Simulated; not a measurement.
**4 guesses for Ta₇Ti and where they end**

All numbers below come from an electronic-structure code, DFT PBE, scalar-relativistic, plane waves, PAW. All cells share a 420 eV cutoff and Γ-centred k meshes spaced about 0.3 Å⁻¹ or finer (0.25 for metals, 2π included). No spin polarisation in the final relaxations.

Each guess was relaxed in cell and atoms at zero pressure, within the symmetry of its start. These are static total energies at zero pressure. Coordination counts all near atoms (those within 1.25 times the shortest distance at each site; a plus sign parts nearer from farther groups).

| guess | made from | start group | V start (Å³/atom) | end group | V end (Å³/atom) | coordination at the end | gap on mesh (eV) | E over the lowest end (meV/atom) |
| --- | --- | --- | --- | --- | --- | --- | --- | --- |
| 1 | a cell proposed by chemical analogy | P4/nmm | 17.6 | P4/nmm | 18.2 | Ta 8+6, Ti 8+6 | 0 | 0 |
| 2 | Fe7Co type | Im-3m | 16.8 | Im-3m | 18.2 | Ta 8+6, Ti 8+6 | 0 | 4 |
| 3 | a cell proposed by chemical analogy | Cmmm | 17.6 | Cmmm | 18.1 | Ta 8+6, Ti 8+6 | 0 | 1 |
| 4 | a cell proposed by chemical analogy | P4/mmm | 17.6 | ? | ? | ? | ? | ? |

Guess 4 as it starts:

```cif
data_structure
_symmetry_space_group_name_H-M 'P4/mmm'
_symmetry_Int_Tables_number 123
_cell_length_a 6.5600
_cell_length_b 6.5600
_cell_length_c 3.2800
_cell_angle_alpha 90.000
_cell_angle_beta 90.000
_cell_angle_gamma 90.000
_cell_volume 141.15
loop_
_atom_site_label
_atom_site_type_symbol
_atom_site_symmetry_multiplicity
_atom_site_Wyckoff_symbol
_atom_site_fract_x
_atom_site_fract_y
_atom_site_fract_z
_atom_site_occupancy
Ti1 Ti 1 a 0.00000 0.00000 0.00000 1
Ta1 Ta 4 k 0.75000 0.25000 0.50000 1
Ta2 Ta 1 c 0.50000 0.50000 0.00000 1
Ta3 Ta 2 f 0.00000 0.50000 0.00000 1
```

**Question.** Predict the end of this guess and its energy over the lowest end.

**Answer.** It ends in Ti and Ta ordered on bcc sites, space group P4/mmm (No. 123), with a = 6.611 Å, c = 3.321 Å, 18.1 Å³/atom and no gap; its coordination is Ta 8+6, Ti 8+6. It lies 7 meV/atom over the lowest end, within the noise of guess 2 and so the highest of the set. Counting all near atoms, this end and the lowest (guess 1) both have Ta 8+6, Ti 8+6.

```cif
data_structure
_symmetry_space_group_name_H-M 'P 1'
_symmetry_Int_Tables_number 1
_cell_length_a 6.6110
_cell_length_b 6.6110
_cell_length_c 3.3210
_cell_angle_alpha 90.000
_cell_angle_beta 90.000
_cell_angle_gamma 90.000
_cell_volume 145.14
loop_
_atom_site_label
_atom_site_type_symbol
_atom_site_fract_x
_atom_site_fract_y
_atom_site_fract_z
_atom_site_occupancy
Ti1 Ti 0.00000 0.00000 0.00000 1
Ta1 Ta 0.74952 0.25048 0.50000 1
Ta2 Ta 0.50000 0.50000 0.00000 1
Ta3 Ta 0.25048 0.25048 0.50000 1
Ta4 Ta 0.00000 0.50000 0.00000 1
Ta5 Ta 0.50000 0.00000 0.00000 1
Ta6 Ta 0.25048 0.74952 0.50000 1
Ta7 Ta 0.74952 0.74952 0.50000 1
```

Energies over the elements count from the elements' standard structures at the same level, with no fitted energy shifts.

**Question.** Is the lowest end bound against the elements?

**Answer.** Too close to call: its formation energy is +0.02 eV/atom. The formation energy is too near zero to say whether this cell lies below the elements.

The k mesh leaves some 4 meV/atom of noise in the energy of each metallic cell. These runs have no spin–orbit coupling, which can matter for Ta. With atoms moved at random, P4/nmm came back. Without a clear test, and held by symmetry: Cmmm, Im-3m and P4/mmm. A lower structure may well exist outside this small set. Some structure types and database cells were kept out of the candidates from the start, so a known form may be missing.

Timing: 8 of the runs behind this (PBE cell relaxation; inputs of 8 to 16 atoms) needed 17 s to 6.9 min of wall time each (median 55 s), on one thread of AMD EPYC 7R43 (Zen 3). Launch command: `dft run input.yaml --threads 1 --pin off --max-ram 2560MiB --backend cpu --events-out ev --progress --plain --runs-dir out`. The hosts were shared, so the times are rough. The program was a development build.
